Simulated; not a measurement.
# VAs in the zincblende structure

Computed with an electronic-structure code (plane waves, PAW, 420 eV cutoff): PBE, scalar-relativistic, collinear spin, Γ-centred 12×12×12 mesh, 0.05 eV Gaussian smearing. The datasets are the program's generated set soft_2.

```yaml
crystal:
  lattice:
    - [0.00000, 2.83913, 2.83913]
    - [2.83913, 0.00000, 2.83913]
    - [2.83913, 2.83913, 0.00000]
  atoms:
    - { symbol: V, position: [0.00000, 0.00000, 0.00000] }
    - { symbol: As, position: [0.25000, 0.25000, 0.25000] }
```

The start was a prototype's sites filled with these elements, not a measured cell.

The geometry is fixed. Moments are started on V in several ways. q is the propagation vector of an order in a doubled cell, in units of this cell's reciprocal vectors; doubled cells take an equivalent mesh or are counted from a ferromagnetic run in the same cell, unless said otherwise. Energies count from the first row, the state in which the cell was relaxed.

The starts:
- ferromagnetic
- no spin polarisation
- antiparallel, q = (0, 0, 1/2)
- antiparallel, q = (0, 1/2, 1/2)
- small parallel moments

Q: Which start ends lowest, and how far above it lies the solution without spin polarisation?

A: Lowest, alike within 0.5 meV/atom: ferromagnetic; small parallel moments (which grew into the full parallel moments). Without spin polarisation the energy is 199 meV/atom higher.

| start | largest typed moment (μB) | ΔE (meV/atom) | gap on the mesh (eV) | P (GPa) | final spin moments (μB) |
| --- | --- | --- | --- | --- | --- |
| ferromagnetic | 1.99 | 0.0 | 0.08 | 0.0 | V 1.80; As -0.14 |
| no spin polarisation | 0.00 | 199.2 | metal | -4.7 | none |
| antiparallel, q = (0, 0, 1/2) | 1.00 | 70.1 | metal | -0.8 | V 1.56, -1.56; As -0.07, 0.07 |
| antiparallel, q = (0, 1/2, 1/2) | 1.00 | 93.0 | metal | -1.0 | V 1.44, -1.44 |
| small parallel moments | 0.50 | 0.0 | 0.08 | 0.0 | V 1.80; As -0.14 |

The program noted a lower state or an instability beside: antiparallel, q = (0, 0, 1/2); antiparallel, q = (0, 1/2, 1/2). The lower rows of the table may be what it saw.

The atoms aren't at rest in: antiparallel, q = (0, 0, 1/2) (forces up to 0.34 eV/Å), so relaxing would lower that row.

Without spin polarisation the pressure is 4.7 GPa lower than in the lowest state, so the magnetic solution wants the larger cell.

Only orders that fit these small cells were tried, so the real crystal's order may be another.

Site moments are of spin, integrated over atomic spheres. A gap on the mesh alone may be smaller, or close, between its points.

The state of the open shells isn't shown to be the lowest.

Time and hardware: 6 of the runs behind this (inputs of 2 to 4 atoms) took 2.1 to 29 s of wall time each (median 15 s), on 2 threads of Arm Neoverse V2. Launch command: `dft run input.yaml --threads 2 --pin off --max-ram 2662MiB --backend cpu --events-out ev --progress --plain --runs-dir out`. The hosts were shared, and the program was a development build.
